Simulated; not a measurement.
The elements of this relaxed trial crystal are hidden behind letters.

```
lattice vectors (Å)
   5.3278    0.0000    0.0000
  -2.6639    4.6140    0.0000
   0.0000    0.0000    7.7860
fractional positions
X 0.6519 0.6519 0.3196
X 0.3481 0.0000 0.3196
X 0.0000 0.6519 0.6804
X 0.0000 0.3481 0.3196
X 0.6519 0.0000 0.6804
X 0.3481 0.3481 0.6804
Z 0.0000 0.0000 0.0000
```

Theory: DFT PBE, scalar-relativistic, plane waves, PAW. Cutoff 420 eV, Γ-centred 6×6×4 mesh (7-atom cell), Gaussian smearing of 0.10 eV, no spin polarisation.

```
Space group                              : P-31m (No. 162)
Conventional cell                        : a = 5.328 Å, c = 7.786 Å
Volume per atom                          : 27.34 Å³
Density                                  : 6.96 g/cm³
Formation energy                         : −0.01 eV/atom
Gap on the 6×6×4 mesh of the 7-atom cell : 0 eV (a metal)
```

Energies are uncorrected and count from the elements' standard states at the same level.

Question: X is a d-block element of period 5 and Z is a p-block element of period 5. Which elements are they?

Answer: X = Cd, Z = Te, so the formula is Cd6Te. Density times volume gives a mean mass of 6.96 × 27.34/1.6605 = 114.6 u per atom, and this set has 114.6 u. Cd is surrounded by 4 Cd at 3.01 Å, 1 Te at 3.10 Å and 5 Cd at 3.21–3.37 Å; Te is surrounded by 6 Cd at 3.10 Å. Other sets within the hints have nearly the same mass, so mass alone doesn't settle it; this one was computed.

These runs have no spin–orbit coupling, which can matter for Te. A structure relaxed within its symmetry needn't be a true minimum. Another cell of the same search, in P4/mmm, lies 14 meV/atom lower, so this cell isn't the stable form at this level.

Run times: 3 of the runs behind this (PBE cell relaxation; inputs of 7 atoms) took 32 s to 3.1 min of wall time each, on one thread of Intel Xeon Platinum 8175M (Skylake/Cascade Lake). Launch command: `dft run input.yaml --threads 1 --pin off --max-ram 2560MiB --backend cpu --events-out ev --progress --plain --runs-dir out`. The hosts were shared with other jobs. The program was a development build.
